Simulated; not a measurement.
TaTe, 2 atoms in the cell. The structure is cubic, space group Pm-3m (No. 221). The conventional cell has a = 3.617 Å, b = 3.617 Å, c = 3.617 Å, α = 90.00°, β = 90.00°, γ = 90.00°. Ta (site symmetry m-3m) is surrounded by 8 Te at 3.13 Å. Te (site symmetry m-3m) has 8 Ta at 3.13 Å as nearest neighbours. The cell was built by a generator and needn't be a form met in nature.

```yaml
Program: an electronic-structure code
Task: relaxation of cell and atoms
Functional: HSEsol
Potentials_or_basis: built-in PAW
Cutoff: "420 eV (not typed: the program's choice for these potentials)"
k_mesh: 4 × 4 × 4
Occupations: fermi-dirac, width 0.05 eV
Spin: no spin polarisation
```

Hardware: 1 × NVIDIA H100 80GB HBM3 with 2 threads of AMD EPYC 7R13 Processor (Zen 3), with other jobs on the host.

Q: How long does it take, and how much memory?

A: Run time: 68 s on 1 × NVIDIA H100 80GB HBM3 with 2 threads of AMD EPYC 7R13 Processor (Zen 3), with other jobs on the host, peak memory 1.8 GiB. Counts: scf iterations 102, plane waves 739, k points 10, bands 19, ion steps 6.
